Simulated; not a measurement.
# Kick test of a cell of HfTi₃O₈

The cell was found from a structure generator's guess, not taken from experiment.

The calculation used DFT PBE, scalar-relativistic, plane waves, PAW. Settings: cutoff 420 eV, Γ-centred mesh 6×6×6 on the computed 12-atom cell, Gaussian smearing of 0.02 eV; no spin polarisation.

The cell below (12 atoms, space group P-42m (No. 111)) is relaxed within its symmetry.

```
Hf Ti O
1.0
     4.87937    0.00000    0.00000
     0.00000    4.87937    0.00000
     0.00000    0.00000    5.25528
Hf Ti O
1 3 8
Direct
  0.50000 0.50000 0.50000
  0.00000 0.00000 0.50000
  0.50000 0.00000 0.00000
  0.00000 0.50000 0.00000
  0.76691 0.23309 0.67565
  0.23309 0.76691 0.67565
  0.73110 0.73110 0.83725
  0.26890 0.26890 0.83725
  0.76691 0.76691 0.32435
  0.23309 0.23309 0.32435
  0.73110 0.26890 0.16275
  0.26890 0.73110 0.16275
```

For the test it was strained at random (σ = 1.5 % a component), the atoms were moved at random (σ = 0.15 Å), and all was relaxed again on a coarse 4×4×4 mesh (in the run’s order of axes) with 0.10 eV smearing, with no symmetry imposed.

Spin–orbit coupling, which can matter for Hf, is left out.

Task: What happens?

Result: It doesn't return. The energy falls by 85 meV/atom on that mesh, the volume changes by 5.4 %, and the end has space group P2 (No. 3) at a loose tolerance. Relaxed again on a 6×4×6 mesh with 0.02 eV smearing, the new structure lies 85 meV/atom below the first (mesh in the axes of the run's cell; the cell below is made exact in the group named). Space group P2 (No. 3), monoclinic, a = 4.674 Å, b = 5.636 Å, c = 5.007 Å, β = 90.7°. Around Hf lie 6 O at 2.03–2.19 Å, 2 O at 3.22 Å, 2 Ti at 3.24 Å, 2 O at 3.48 Å, 8 Ti at 3.50–3.68 Å and 4 O at 3.64–3.73 Å; Ti on its first site has 4 O at 1.86–1.94 Å, 2 O at 2.19 Å, 2 Ti at 3.19 Å, 2 O at 3.28 Å, 4 Hf at 3.50–3.54 Å, 2 O at 3.55 Å, 4 Ti at 3.61–3.71 Å and 4 O at 3.72–3.75 Å; around Ti on its second site lie 2 O at 1.87 Å, 2 O at 1.99 Å, 2 O at 2.17 Å, 2 O at 3.16 Å and 2 Hf at 3.24 Å; around O on its first site lie 1 Ti at 1.86 Å, 1 Hf at 2.07 Å and 1 Ti at 2.17 Å; 4 more sites not described.

```cif
data_structure
_symmetry_space_group_name_H-M 'P2'
_symmetry_Int_Tables_number 3
_cell_length_a 4.6742
_cell_length_b 5.6355
_cell_length_c 5.0070
_cell_angle_alpha 90.000
_cell_angle_beta 90.745
_cell_angle_gamma 90.000
_cell_volume 131.88
loop_
_atom_site_label
_atom_site_type_symbol
_atom_site_symmetry_multiplicity
_atom_site_Wyckoff_symbol
_atom_site_fract_x
_atom_site_fract_y
_atom_site_fract_z
_atom_site_occupancy
Hf1 Hf 1 c 0.50000 0.57249 0.00000 1
Ti1 Ti 1 b 0.00000 0.42614 0.50000 1
Ti2 Ti 1 d 0.50000 0.93685 0.50000 1
Ti3 Ti 1 a 0.00000 0.07671 0.00000 1
O1 O 2 e 0.26510 0.63434 0.65312 1
O2 O 2 e 0.27080 0.87360 0.17070 1
O3 O 2 e 0.21126 0.35710 0.17879 1
O4 O 2 e 0.23675 0.12887 0.67604 1
```

Wall-clock times with 12 atoms in the input, where recorded: PBE single point, 7.7 s; PBE cell relaxation (3 runs), 42 s to 4 min each. They ran on 4 threads of Intel Xeon at 2.5 GHz (Skylake/Cascade Lake). Launch command: `dft run input.yaml --threads 4 --pin off --max-ram 8192MiB --backend cpu --events-out ev --progress --plain --runs-dir out`. Each time covers all that its run computed. The hosts were shared, so the times are rough. The program was a development build.
